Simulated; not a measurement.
Relaxed sheet of ZnS (a trial structure of the honeycomb type), cell area A = 12.970 Å²:

```
CELL_PARAMETERS angstrom
3.86988 0.00000 0.00000
-1.93494 3.35142 0.00000
0.00000 0.00000 28.00000
ATOMIC_POSITIONS crystal
Zn 0.33333 0.66667 0.50003
S 0.66667 0.33333 0.49997
```

All numbers below come from DFT PBE+D3(BJ), scalar-relativistic, plane waves, PAW. Cutoff 420 eV; k points 9×9×1 on the computed 2-atom cell (Γ-centred); Gaussian smearing, width 0.02 eV; no spin polarisation. The sheet is isolated along c (Coulomb cut-off).

Under strain along x with y held, atoms relaxed, stress positive in compression; ΔE is the free energy at this smearing, of which the stress is the derivative:

```csv
strain (%),σxx (N/m),σyy (N/m),ΔE (meV/cell),thickness (Å)
-2,1.277,0.689,10.18,0.001
+2,-1.167,-0.577,9.58,0.001
```

**Question.** Which in-plane elastic constants follow from the stresses?

**Answer.** Central differences over Δε = 0.04 give C11 = 61.1 N/m from the stress along the strain and C12 = 31.6 N/m from the stress across it. The sheet is hexagonal, so C22 = C11: Poisson's ratio is C12/C11 = 0.52, Young's modulus (C11² − C12²)/C11 = 45 N/m and the shear modulus (C11 − C12)/2 = 14.7 N/m.

**Question.** Do the energies agree?

**Answer.** The second difference [ΔE(−ε) + ΔE(+ε)]/(A·ε²) = (10.18 + 9.58) meV/(12.970 Å² × 0.0004) × 16.02 N/m per eV/Å² = 61.0 N/m should equal C11 = 61.1 N/m; they differ by 0.1 %, so the two routes agree. The stress in compression and in tension differ in size because of the third-order constants.

**Question.** The gap on the k mesh is 2.620 eV at −2 %, 2.597 eV unstrained and 2.414 eV at +2 %. What is its slope?

**Answer.** On the stretched side -91 meV a percent, on the compressed side -12 meV a percent. The slopes differ, though both band edges stay at the same k points of the mesh: the gap curves with strain, or bands of different character cross there.

The sheet resists a change of area much more strongly than a change of shape: the shear modulus is only 14.7 N/m against C11 = 61.1 N/m. This fits polar Zn–S bonds, whose weak directionality makes bond angles cheap to bend while bond lengths stay comparatively stiff. The same imbalance gives the large Poisson's ratio of 0.52, which is admissible in two dimensions, where the upper limit is one rather than one half.

The uneven gap slopes probably reflect a split degeneracy. If the valence edge is the in-plane S 3p pair at Γ, as is common in planar honeycomb sheets of this kind, uniaxial strain of either sign separates the pair and raises its upper member. This narrowing adds to the closing of the gap by area expansion in tension, but opposes the opening in compression, leaving a kink at zero strain without any change of k point. The positive in-plane constants support stability against small homogeneous in-plane strains, but not against rippling at wavelengths longer than the two-atom cell.

Wall-clock times with 2 atoms in the input, where recorded: PBE+D3(BJ) relaxation (3 runs), 57 to 63 s each on one thread (processor not recorded); PBE+D3(BJ) cell relaxation, 67 s on one thread of Intel Xeon at 2.5 GHz (Skylake/Cascade Lake). Launch command of the longest: `dft run input.yaml --threads 1 --pin off --max-ram 2560MiB --backend cpu --events-out ev --progress --plain --runs-dir out`. This isn't a like-for-like benchmark. Some hosts were shared, and the program was a development build.
